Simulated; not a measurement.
The calculation used DFT PBE, scalar-relativistic, plane waves, PAW. Settings: cutoff 420 eV, Γ-centred meshes spaced at most about 0.3 Å⁻¹, and about 0.25 Å⁻¹ or finer for metals (2π included), Gaussian smearing. No spin polarisation in the final relaxations.

These are static total energies at zero pressure. All come from trial cells, and lower structures may exist.

Task: Order these relaxed structures of AlGa₂Sb₃ by energy, lowest first, with the energy over the lowest of them.
A.

```xyz
12
Lattice="4.3826 0.0000 0.0000 -2.1913 3.7955 0.0000 0.0000 0.0000 21.6655" Properties=species:S:1:pos:R:3 pbc="T T T"
Al    2.1913    1.2652   18.0517
Al    0.0000    2.5303    7.2189
Ga    2.1913    1.2652    3.6131
Ga    2.1913    1.2652   10.8408
Ga    0.0000    2.5303    0.0081
Ga    0.0000    2.5303   14.4458
Sb    2.1913    1.2652    6.3136
Sb    2.1913    1.2652   13.5393
Sb    2.1913    1.2652   20.7604
Sb    0.0000    2.5303    2.7065
Sb    0.0000    2.5303    9.9276
Sb    0.0000    2.5303   17.1463
```

B.

```xyz
6
Lattice="4.3974 0.0000 0.0000 -2.1987 3.8083 0.0000 0.0000 0.0000 10.7671" Properties=species:S:1:pos:R:3 pbc="T T T"
Al    0.0000    0.0000    0.0036
Ga    2.1987    1.2694    3.5929
Ga    0.0000    2.5388    7.1734
Sb    2.1987    1.2694    0.8973
Sb    0.0000    2.5388    4.4864
Sb    0.0000    0.0000    8.0723
```

Result: B (0 meV/atom), A (11 meV/atom). Forms: B Al and Ga ordered on zinc blende sites, P3m1; A Al and Ga ordered on wurtzite sites, P6_3mc. Counting Sb atoms around Al and Ga (those within 1.25 times the shortest such distance or 1.15 times the sum of covalent radii): B has Al 4, Ga 4; A has Al 4, Ga 4.

These runs have no spin–orbit coupling, which can matter for Sb. Cells relaxed within their symmetry can be saddle points. Some candidate types were left out of the draw beforehand, so a known form may be missing.

Run times: of two of the runs behind this (PBE cell relaxation; inputs of 6 to 12 atoms), the shorter needed 4.8 min of wall time and the longer 10 min, on one thread of Intel Xeon at 2.7 GHz. Launch command: `dft run input.yaml --threads 1 --pin off --max-ram 2560MiB --backend cpu --events-out ev --progress --plain --runs-dir out`. The hosts were shared, so the times are rough. The program was a development build.
